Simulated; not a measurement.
The calculation used DFT PBE, scalar-relativistic, plane waves, PAW. Cutoff 420 eV, Γ-centred meshes of about 0.25 Å⁻¹ or finer for metals and 0.3 Å⁻¹ for insulators (2π included), Gaussian smearing. Collinear spin where magnetic atoms keep a moment.

These are static total energies at zero pressure.

Compare these two cells of Fe3N2, each relaxed at this level.

A. (ferromagnetic moments up to 1.4 μB)

```cif
data_structure
_symmetry_space_group_name_H-M 'P4/mmm'
_symmetry_Int_Tables_number 123
_cell_length_a 3.8059
_cell_length_b 3.8059
_cell_length_c 3.5659
_cell_angle_alpha 90.000
_cell_angle_beta 90.000
_cell_angle_gamma 90.000
_cell_volume 51.65
loop_
_atom_site_label
_atom_site_type_symbol
_atom_site_symmetry_multiplicity
_atom_site_Wyckoff_symbol
_atom_site_fract_x
_atom_site_fract_y
_atom_site_fract_z
_atom_site_occupancy
Fe1 Fe 2 e 0.00000 0.50000 0.50000 1
Fe2 Fe 1 a 0.00000 0.00000 0.00000 1
N1 N 2 f 0.00000 0.50000 0.00000 1
```

B. (ferromagnetic moments up to 0.3 μB)

```cif
data_structure
_symmetry_space_group_name_H-M 'R32:H'
_symmetry_Int_Tables_number 155
_cell_length_a 4.4898
_cell_length_b 4.4898
_cell_length_c 7.4653
_cell_angle_alpha 90.000
_cell_angle_beta 90.000
_cell_angle_gamma 120.000
_cell_volume 130.33
loop_
_atom_site_label
_atom_site_type_symbol
_atom_site_symmetry_multiplicity
_atom_site_Wyckoff_symbol
_atom_site_fract_x
_atom_site_fract_y
_atom_site_fract_z
_atom_site_occupancy
Fe1 Fe 9 e 0.33333 0.33880 0.16667 1
N1 N 6 c 0.33333 0.66667 0.98655 1
```

Question: Which form is favoured at zero pressure, and by what margin per atom?

Answer: B is lower, by 118 meV/atom. A has space group P4/mmm (No. 123), 10.3 Å³/atom and no gap on its mesh; B has space group R32 (No. 155), 8.7 Å³/atom and no gap. Counting N atoms around Fe (those within 1.25 times the shortest such distance or 1.15 times the sum of covalent radii; a slash parts the counts of unlike sites), A has Fe 2/4 and B has Fe 4. The denser one is the lower, and pressure would at first widen the difference. In A, Fe on a site of symmetry mmm is surrounded by 2 N at 1.78 Å; Fe on a site of symmetry 4/mmm has 4 N at 1.90 Å; around N lie 2 Fe at 1.78 Å and 2 Fe at 1.90 Å. In B, Fe is surrounded by 4 N at 1.89–1.99 Å; N has 6 Fe at 1.89–1.99 Å. Both come from trial cells of a structure search.

Another magnetic order may lie lower. Cells relaxed within their symmetry can be saddle points.

Wall times, where recorded: PBE cell relaxation (2 runs, 5 atoms), 4.7 to 6.2 min each on one thread; PBE phonon run, 28 min on 3 threads. They ran on Arm Neoverse V1. Launch command of the longest: `dft run input.yaml --threads 3 --pin off --max-ram 7680MiB --backend cpu --events-out ev --progress --plain --runs-dir out`. This isn't a like-for-like benchmark. The hosts were shared, and the program was a development build.
